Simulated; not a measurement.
A single layer of HfO₂ after relaxation (a trial structure of the 1T type):

```xyz
3
Lattice="3.2426 0.0000 0.0000 -1.6213 2.8082 0.0000 0.0000 0.0000 32.0000" Properties=species:S:1:pos:R:3 pbc="T T F"
Hf    0.0000    0.0000   16.0000
O     0.0000    1.8721   16.9732
O     1.6213    0.9361   15.0268
```

Computed with DFT PBE+D3(BJ), scalar-relativistic, plane waves, PAW. Cutoff 420 eV; k points 9×9×1 on the computed 3-atom cell (Γ-centred); Gaussian smearing, width 0.02 eV; no spin polarisation. No periodic images along c.

```json
{
 "Band gap on the sampled k points": "4.84 eV",
 "Least direct gap": "5.06 eV",
 "Ionisation potential from the Kohn-Sham band edge": "7.86 eV",
 "Electron affinity from the Kohn-Sham band edge": "3.02 eV",
 "Bader charges (e)": "Hf1 2.60, O2 -1.30, O3 -1.30"
}
```

Spin-orbit coupling is left out, which matters for the bands of heavy elements.

The PBE+D3(BJ) single point behind this (3 atoms in its input) needed 44 s on one thread (processor not recorded). The command was `dft run input.yaml --threads 1 --pin off --max-ram 3072MiB --backend cpu --events-out ev --progress --plain --runs-dir out`. The program was a development build.
